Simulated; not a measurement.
**PaAs in the rocksalt structure**

The computed numbers are results of r²SCAN, scalar-relativistic (collinear spin) in a plane-wave PAW code at 500 eV, 10×10×10 k-mesh, Gaussian smearing of 0.05 eV. The datasets are the program's generated set soft_2.

```cif
data_structure
_symmetry_space_group_name_H-M 'Fm-3m'
_symmetry_Int_Tables_number 225
_cell_length_a 5.7825
_cell_length_b 5.7825
_cell_length_c 5.7825
_cell_angle_alpha 90.000
_cell_angle_beta 90.000
_cell_angle_gamma 90.000
_cell_volume 193.35
loop_
_atom_site_label
_atom_site_type_symbol
_atom_site_symmetry_multiplicity
_atom_site_Wyckoff_symbol
_atom_site_fract_x
_atom_site_fract_y
_atom_site_fract_z
_atom_site_occupancy
Pa1 Pa 4 b 0.50000 0.00000 0.00000 1
As1 As 4 a 0.00000 0.00000 0.00000 1
```

The cell was built from a prototype; rock salt is the usual structure of such lanthanide and actinide compounds.

Magnetic state: non-magnetic, site spin moments none.

The cell above was scaled in volume, its shape and atoms being fixed by the lattice's symmetry. Energies are counted from the cell above.

Cell and atoms are those of this level's equilibrium.

| V (Å³/atom) | ΔE (meV/atom) | P from the stress (GPa) |
| --- | --- | --- |
| 23.202 | 15.55 | 5.42 |
| 23.686 | 3.65 | 2.53 |
| 24.169 | 0.00 | -0.06 |
| 24.653 | 3.72 | -2.36 |
| 25.136 | 14.03 | -4.43 |
| 25.861 | 40.34 | -7.12 |

Problem. Do the energies and the pressures agree? Compare −ΔE/ΔV between neighbouring points (1 meV/Å³ = 0.1602 GPa) with the mean of their pressures.

Solution. 
```
interval (Å³/atom)  −ΔE/ΔV (GPa)  mean P (GPa)
    23.20 to 23.69           3.9           4.0
    23.69 to 24.17           1.2           1.2
    24.17 to 24.65          -1.2          -1.2
    24.65 to 25.14          -3.4          -3.4
    25.14 to 25.86          -5.8          -5.8
```
They differ by 0.04 GPa at most.

Problem. What do the two routes give for V0, B0 and B0′?

Solution. A third-order Birch–Murnaghan fit of the energies: V0 = 24.16 Å³/atom, B0 = 122 GPa, B0′ = 4.6. A polynomial of P in ln V, with B = −dP/d ln V at P = 0: V0 = 24.16 Å³/atom, B0 = 122 GPa, B0′ = 4.6.

B0·V0 = 122.3 GPa × 24.16 Å³ = 18.44 eV/atom sets the scale: near the minimum ΔE ≈ ½ B0 V0 x², with x = V/V0 − 1, and a pressure of 1.2 GPa squeezes the volume by about 1 %. At the ends of the curve: x = −4.0 % predicts 14.4 meV/atom and the run gives 15.6; x = +7.1 % predicts 45.8 meV/atom and the run gives 40.3. Compression costs more and expansion less than the parabola says, since the crystal stiffens as it shrinks; B0′ measures that.

Spin–orbit coupling, which matters for such heavy elements, is left out. The run wasn't fully tested for a lower electronic state. The run is a metal.

Cost: 6 of the runs behind this (inputs of 2 atoms) took 39 to 67 s of wall time each (median 47 s), on 2 threads (processor not recorded). The program was a development build.
